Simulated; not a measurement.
## What DFT gives for ScCu$_{3}$

```
Cu Sc
1.0
     3.72207    0.11459   -0.01992
     0.11459    3.77785    0.02250
    -0.01992    0.02250    3.79952
Cu Sc
3 1
Cartesian
  0.1506 1.8800 1.9091
  1.9628 0.1946 1.6082
  1.9155 1.9614 3.7454
  0.0570 0.4154 3.6637
```

Level: r2SCAN, no spin polarisation; 500 eV; 5×5×5 (shifted by 0, 0.5, 0.5 steps) mesh; fermi-dirac occupations (width 0.0149 eV); the program, fixed geometry.

Q: What happens at the Fermi level?

A: It is a metal, with about 2.8 states/eV a cell as the mean within 0.25 eV of the Fermi level, mostly Sc d (44 %), Cu s (19 %) and Cu d (18 %).

Q: Where is the largest force?

A: The largest is on Sc4: 3.82 eV/Å, components (0.05, -3.81, 0.20). It makes 133° with the line to a nearest neighbour, Cu1 at 2.29 Å.

Q: How is the charge shared?

A: Bader charges in e: Sc +1.51, Cu -0.53 to -0.48. In the mean Sc gives up most and Cu takes most.

Q: Describe some of the short contacts.

A: Cu–Sc at 2.29 Å: least valence density 0.41 e/Å³ and ELF 0.14 there. Cu–Cu at 2.41 Å: least valence density 0.38 e/Å³ and ELF 0.28 there. These are pseudo-fields; inside the PAW spheres they differ from the all-electron ones.

Q: Is the cell too large or too small?

A: The pressure is 16.7 GPa (compression positive), so with the atoms held at these fractions the cell would first expand; the forces are large, so a full relaxation may end otherwise. The principal stresses 10.3, 17.8, 22.0 GPa differ, so its shape would change too.

Origin: a cell with some sites substituted, so it need not be a known compound. Caveats: the k mesh is coarse if the cell is a metal; atoms or cell far from equilibrium.

The run behind this (4 atoms in its input) took 43 s of wall time on 2 threads (processor not recorded). The program was a development build.
